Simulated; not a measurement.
These are results of DFT PBE, scalar-relativistic, plane waves, PAW, and for the lanthanide a 4f-in-core norm-conserving potential, not measurements. Settings: cutoff 630 eV, Γ-centred meshes spaced at most about 0.3 Å⁻¹, and about 0.25 Å⁻¹ or finer for metals (2π included), Gaussian smearing. No spin polarisation.

These are static total energies at zero pressure.

Two forms of Dy3Br were relaxed alike.

A.

```
Dy Br
1.0
     4.87196    0.00000    0.00000
     0.00000    4.87196    0.00000
     0.00000    0.00000    4.87196
Dy Br
3 1
Direct
  0.50000 0.00000 0.50000
  0.00000 0.50000 0.50000
  0.50000 0.50000 0.00000
  0.00000 0.00000 0.00000
```

B.

```
Dy Br
1.0
     5.38870    0.00000    0.00000
    -2.69435    4.66675    0.00000
     0.00000    0.00000    5.25089
Dy Br
3 1
Cartesian
  0.0000 3.1112 0.0000
  2.6944 1.5556 0.0000
  0.0000 0.0000 2.6254
  0.0000 0.0000 0.0000
```

Task: Which form is favoured at zero pressure, and by what margin per atom?

Result: A is lower, by 0.31 eV/atom. A has space group Pm-3m (No. 221), 28.9 Å³/atom and no gap on its mesh; B has the Li3N type, space group P6/mmm (No. 191), 33.0 Å³/atom and no gap. Counting Dy atoms around Br (those within 1.25 times the shortest such distance or 1.15 times the sum of covalent radii, 1.27 where that leaves under three; a plus sign parts nearer from farther groups), A has Br 12 and B has Br 2+6. The denser one is the lower, and pressure would at first widen the difference. Both come from invented guesses. The lowest form computed isn't among them: it has space group Cmmm (No. 65), 29.5 Å³/atom and lies 0.40 eV/atom below the best shown.

Cells relaxed within their symmetry can be saddle points. Some types were kept out of the candidates beforehand, so the set may lack a known form.

The lanthanide is trivalent by construction, without f bands, f moments or other valences.
